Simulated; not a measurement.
# Does the screen's order of AlAs4 cells survive refinement?

Method: DFT PBE, scalar-relativistic, plane waves, PAW. Each cell gets a short relaxation within its symmetry: 420 eV, a coarse mesh through Γ, smearing of 0.2 eV, at most 16 steps to 0.08 eV/Å and 0.8 GPa. No spin polarisation. Energies are free energies per atom, good to about 0.1 eV/atom between metallic cells, end volumes are rough, and groups of ends are read at 0.1 Å.

The best distinct ends for AlAs4, in the order of the screen (coordination counts As atoms around Al (those within 1.25 times the shortest such distance or 1.15 times the sum of covalent radii, 1.27 where that leaves under three; a plus sign parts nearer from farther groups)):

```
cell    form                     sites  coordination  k mesh  V (Å³/atom)  ΔF (meV/atom)
   1   P-3m1  Al 2d; As 2d, 2c, 2d, 2d        Al 3+1   5×5×1         23.8              0
   2  P2_1/c          Al 2a; As 4e, 4e          Al 6   3×3×2         21.9             18
   3    Ccce             Al 4b; As 16i          Al 4   3×3×3         22.3             70
```

Each was then relaxed again at the same cutoff on a converged mesh (about 0.25 Å⁻¹ or finer for metals, 0.3 Å⁻¹ for insulators) with narrower smearing and tight tolerances.

Problem. Does the order hold, and how far do the energies move?

Solution. The order holds; relative to cell 1, the largest shift is 24 meV/atom, for cell 2.

```
cell   k mesh  smearing (eV)  V (Å³/atom)  ΔE (meV/atom)  shift from the screen (meV/atom)  gap on mesh (eV)
   1  12×12×2           0.10         26.1              0                                 0              0.00
   2    6×6×4           0.10         21.8             42                                24              0.00
   3    8×8×4           0.10         23.3             83                                13              0.00
```

Energies count from cell 1; meshes are those of each computed cell. The screen's values are free energies at wide smearing, which favour metallic cells; the refined ones are extrapolated to zero smearing.

No dispersion correction is applied, so the spacing and binding between layers, chains or molecules are poorly described (P-3m1, Ccce), and this can change margins and order among such cells. The zero gap of P-3m1 may come from the functional, which often closes small gaps, or the cell may be a true semimetal. Some candidate types were left out of the draw beforehand, so a known form may be missing.

Cost: 6 of the runs behind this (PBE cell relaxation; inputs of 10 atoms) needed 56 s to 13 min of wall time each (median 2.3 min), on one thread of Arm Neoverse V2. Launch command: `dft run input.yaml --threads 1 --pin off --max-ram 2560MiB --backend cpu --events-out ev --progress --plain --runs-dir out`. The hosts were shared, so the times are rough. The program was a development build.
